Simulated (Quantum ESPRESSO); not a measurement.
Runs of Quantum ESPRESSO 7.5 on Ni2C. The cell holds a slab with vacuum, 6 atoms: a = 2.492 Å, b = 2.492 Å, c = 22.902 Å, α = 90.00°, β = 90.00°, γ = 120.00°. The cell was built by a generator and needn't be a form met in nature.

```tsv
level	potentials or basis	cutoff (eV)	form of the LDA correlation	gap on the mesh (eV)	moment (μB)	largest force (eV/Å)
PBE	SSSP 1.3 efficiency PBE	748	-	none	2.98	0.21
PBE+D3(BJ)	SSSP 1.3 efficiency PBE	748	-	none	2.98	(b)
LDA	PseudoDojo 0.4.1 SR LDA standard	1333	PW92	none	2.70	0.78
rev-vdW-DF2	SSSP 1.3 efficiency PBE	748	-	none	2.89	0.37
optB86b-vdW	SSSP 1.3 efficiency PBE	748	-	none	(c)	0.40
vdW-DF-cx	SSSP 1.3 efficiency PBE	748	-	none	2.95	(a)
```

Alike in all rows: task single point; spin collinear, ferromagnetic start; cell as given; k mesh 10 × 10 × 1; smearing cold 0.15 eV.

Estimate the missing entries.

(a) 0.50; (b) 0.28; (c) 2.91.

Caveats: the potentials were made for another functional, which shifts forces and pressure (some runs).

A k mesh can miss the band edges.

A gap of «none» marks a metal or a gap under the smearing width.

Not every run made on this cell is shown here.

Run times: 6 timed runs behind this (inputs of 6 atoms) took 7.6 to 30 min of wall time each (median 9.9 min), on one thread of AMD EPYC 7571 or Intel Xeon 6975P-C (Granite Rapids). Of these: LDA single point, 7.6 min; PBE single point, 30 min. Each time covers all that its run computed. The hosts were shared, so the times are rough.
